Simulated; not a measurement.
An input:

```yaml
crystal:
  lattice:
    - [14.0, 0.0, 0.0]
    - [0.0, 14.4, 0.0]
    - [0.0, 0.0, 14.8]
  atoms:
    - { symbol: P, position: [0.5, 0.5, 0.5], spin: 3.0 }
  symmetry: { detect: false, time_reversal: true }
hamiltonian:
  xc: revpbe
  pseudopotentials:
    kind: paw
    paw:
      P: "pseudopotentials/P.paw"
basis:
  ecutwfc: 420
  fft_grid_basis: typed
kpoints:
  mp_grid: { grid: [1, 1, 1], shift: [0, 0, 0] }
magnetization:
  spin_polarized: true
scf:
  occupations: { method: fermi_dirac, width: 0.01 }
```

and its output:

```
Engine: dft, x86_64-unknown-linux-gnu
Pseudopotentials: kind: paw
Pseudopotential: P, paw, valence charge 5, recommended cutoff 420 eV (normal) 
Functional definition: revPBE
  parameter kappa = 1.245
  parameter beta = 0.06672455060314922
  exchange = pbe_x(kappa = kappa, mu = beta*pi^2/3)
  correlation = pbe_c(beta = beta)
Crystal: 1 atoms, lattice volume = 2983.680 Å³
Basis set: ecut = 420 eV, 58327 PW (Γ)
Bands: 8, of which v1, the nominal top of the filled ones, is band 3 counted from 1 (2 counted from 0)
Symmetry: 1 space group operations
k-points: 1
Non-local potential: P, projectors of the file, l = 0: 2, l = 1: 2, l = 2: 2
PAW form: soft (Blöchl's): semilocal exchange-correlation on the pseudo side does not see the compensation charge
PAW frozen core: P, regenerated for the run's functional, and the local potential with it (the file was generated under x = pbe(κ = 0.804, μ = 0.2195149727645171), c = pbe(β = 0.06672455060314922))
PAW one-centre angular grid: P, 110 points (default); XC on 64 Gauss nodes
Initial density: superposition of atomic densities (neutral atoms: chi_scale 0, normalization atom)
Starting moments: Σ|m| = 3 μB on 1 of 1 site
Initial wavefunctions: pseudopotential atomic-orbital guess
Functional: x = revpbe(κ = 1.245, μ = 0.2195149727645171), c = pbe(β = 0.06672455060314922)
iter 1 solved again at ethr=4.44e-4 eV; its pass at ethr=3.10e-3 eV (dr2=2.22e-2 eV) is discarded
SCF iter   1: F=—  HF=-754.825570 eV  |F-HF|=—  |Δ(HF+E_count)|=         —  Δρ=1.06e-3 (↑5.92e-4 ↓1.06e-3)  dr2=2.60e-2  dr2_m=1.78e-2  M=3.000 μB ∫|m|=3.000 μB  β_m=0.30  ethr=4.44e-4  ⟨swp⟩=1.0  Hψ=197  notcnv=0
eigensolver tolerance schedule calibrated: the retry pair's looser diagonalisation under-reported the residual by θ = 0.15 (0.17/decade); ethr = c·dr2/N_el runs at the constant in force after the calibration composes with the one it found (an armed cap, an earlier calibration), c = 3.4e-2
spin=Collinear: Resta preconditioning applied to the charge; magnetization (m = ρ↑ − ρ↓) channel mixes plain (no charge-response kernel on spin).
SCF iter   2: F=—  HF=-754.836298 eV  |F-HF|=—  |Δ(HF+E_count)|=   1.07e-2  Δρ=7.47e-4 (↑5.53e-4 ↓7.47e-4)  dr2=6.30e-3  dr2_m=1.12e-2  M=3.000 μB ∫|m|=3.000 μB  β_m=1.00  ethr=1.76e-4  ⟨swp⟩=2.5  Hψ=28  notcnv=0
spin-set hold released at iteration 2 (site moments show no strong build): the magnetisation degrees of freedom join the quasi-Newton model from the next iteration; the mixer history was kept
SCF iter   3: F=—  HF=-754.856539 eV  |F-HF|=—  |Δ(HF+E_count)|=   2.02e-2  Δρ=1.91e-4 (↑1.91e-4 ↓7.39e-5)  dr2=4.61e-4  dr2_m=4.59e-4  M=3.000 μB ∫|m|=3.000 μB  β_m=0.30  ethr=4.27e-5  ⟨swp⟩=5.5  Hψ=55  notcnv=0
SCF iter   4: F=—  HF=-754.858446 eV  |F-HF|=—  |Δ(HF+E_count)|=   1.91e-3  Δρ=1.22e-4 (↑1.22e-4 ↓1.97e-5)  dr2=8.52e-4  dr2_m=7.38e-5  M=3.000 μB ∫|m|=3.000 μB  β_m=0.56  ethr=3.12e-6  ⟨swp⟩=4.5  Hψ=46  notcnv=0
SCF iter   5: F=—  HF=-754.858761 eV  |F-HF|=—  |Δ(HF+E_count)|=   3.15e-4  Δρ=3.76e-6 (↑3.76e-6 ↓1.93e-6)  dr2=9.13e-7  dr2_m=1.48e-7  M=3.000 μB ∫|m|=3.000 μB  β_m=0.58  ethr=3.12e-6  ⟨swp⟩=3.5  Hψ=41  notcnv=0
SCF iter   6: F=—  HF=-754.858756 eV  |F-HF|=—  |Δ(HF+E_count)|=   5.08e-6  Δρ=1.12e-6 (↑1.12e-6 ↓4.99e-7)  dr2=1.98e-8  dr2_m=1.46e-8  M=3.000 μB ∫|m|=3.000 μB  β_m=0.79  ethr=6.78e-10  ⟨swp⟩=3.0  Hψ=34  notcnv=0
iter 7 met the thresholds in force, and the SCF goes on: an eigenvalue changes by 1.85 meV, over its tolerance of 0.50 meV (output.eigenvalues, Limitations)
SCF iter   7: F=-754.858756 eV  HF=-754.858756 eV  |F-HF|=5.17e-11  |Δ(HF+E_count)|=   1.21e-8  Δρ=1.02e-7 (↑1.02e-7 ↓4.79e-8)  dr2=6.91e-10  dr2_m=8.94e-11  M=3.000 μB ∫|m|=3.000 μB  β_m=0.71  ethr=1.34e-10  ⟨swp⟩=2.5  Hψ=30  notcnv=0
SCF iter   8: F=-754.858756 eV  HF=-754.858756 eV  |F-HF|=2.14e-11  |Δ(HF+E_count)|=  3.01e-10  Δρ=3.86e-8 (↑3.86e-8 ↓1.47e-8)  dr2=6.88e-11  dr2_m=1.06e-11  M=3.000 μB ∫|m|=3.000 μB  ethr=4.68e-12  ⟨swp⟩=1.0  Hψ=48  notcnv=0
SCF 1 converged in 8 iterations: F = -754.858756 eV  dr2 = 6.88e-11
iteration 8: the least curvature of the free energy that was read at this close is 0.664 (0.976 in the run's own bands): not negative
the search or the solves at the SCF's close seem to have found levels that the self-consistency loop had missed (the run counts 1). By its estimate they hold under 1e-12 electrons; where the run keeps them, the occupations were computed again with them
SCF converged after 8 iterations
an eigenvalue changed by more than its tolerance at an iteration that met the thresholds in force, so the SCF went on 1 time: the last check found none over its tolerance
Magnetization: 3.0000 μB (4.0000 up, 1.0000 down)
Absolute magnetization: 3.0003 μB (∫|ρ↑−ρ↓|, with the PAW one-centre terms)
Spin contamination: 0.0005 ħ² per cell (⟨S²⟩ above its minimum at these occupations)
Per-site moments (μB) at R_I (Å): [(2.9999929981256037, 5.775)]
Free energy (F): -754.858756 eV
Harris-Foulkes:  -754.858756 eV  (|F-HF|=2.14e-11)
Internal energy: -754.858756 eV  (E = F + TS)
E sigma→0 (E₀):  -754.858756 eV
Fermi energy:    -4.886363 eV
--- Per-component energies (eV) ---
  E_band       = -45.180415
  E_kinetic    = 65.752641
  E_local      = -296.662835  (includes V_loc(G=0)·N_el)
  E_nonlocal   = 33.858249
  E_hartree    = 107.780268
  E_xc         = -58.648171
  E_vxc        = -56.470375  (∫ρ·V_xc dr)
  E_paw        = -571.468836  (= ΣΔE_a)
  E_vpaw       = -7.218632  (= ΣTr[D̂ρ^β])
  E_aug_tail   = 0.000003  (compensation charges beyond the density's cutoff)
  E_ewald      = -35.446645
  E_core_change = -0.023431  (= ΣΔE_core)
  E_smearing   = -0.000000  (= −TS)
  E_closure    = 0.000000  (closes the sum)
  Σ components = -754.858756   (vs F -754.858756, Δ=0.00e0)
--- Band table (eV) ---
  k-point 0 ↑: bands = ["-14.7091", "-6.1884", "-6.1884", "-6.1884", "-0.5382", "0.3445", "0.3576", "0.3833"]
  k-point 0 ↓: bands = ["-11.9060", "-3.5843", "-3.5843", "-3.5843", "-0.0329", "0.6186", "0.7175", "0.7408"]
```

Time and hardware: the run behind this took 14 s of wall time on 2 threads (processor not recorded). The program was a development build.
